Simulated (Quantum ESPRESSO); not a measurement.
TiAs:

```
Ti As
1.0
     3.58633    0.00000    0.00000
     0.00000    3.58633    0.00000
     0.00000    0.00000    2.80932
Ti As
1 1
Cartesian
  0.0000 0.0000 0.0000
  1.7932 1.7932 0.0000
```

The cell was built by a generator and needn't be a form met in nature.

```yaml
Program: Quantum ESPRESSO 7.5
Task: single point
Functional: PBE
Potentials_or_basis: SSSP 1.3 efficiency PBE
Cutoff: 748 eV
Density_cutoff: 5987 eV
k_mesh: 8 × 8 × 9
Occupations: fermi-dirac, width 0.05 eV
Spin: no spin polarisation
```

On this cell: pressure 5.1 GPa; largest force under 0.003 eV/Å; band gap on the k mesh none (metal or under the smearing width).

The same run follows on a disturbed copy (atoms moved at random, drawn with an rms of 0.05 Å):

```
Ti As
1.0
     3.58633    0.00000    0.00000
     0.00000    3.58633    0.00000
     0.00000    0.00000    2.80932
Ti As
1 1
Direct
  0.00679 0.00311 0.00187
  0.48751 0.50197 0.00846
```

Problem. What does the disturbed cell give?

Solution. The energy (extrapolated to zero smearing) moves by +11.8 meV/atom; pressure 5.4 GPa; largest force 0.686 eV/Å; band gap on the k mesh none (metal or under the smearing width).

Forces in eV/Å, atoms in the order of the input:
```
Ti  -0.684 -0.041 -0.032
As   0.684  0.041  0.032
```

Stress tensor (GPa, compression positive):
```
4.70 0.06 0.10
0.06 5.09 0.01
0.10 0.01 6.56
```

Of two timed runs behind this (PBE single point; inputs of 2 atoms), the shorter took 18 s of wall time and the longer 57 s, on one thread of Arm Neoverse V2. Launch command: `OMP_NUM_THREADS=1 pw.x -in pw.in > pw.out`. The hosts were shared with other jobs, which can slow a run.
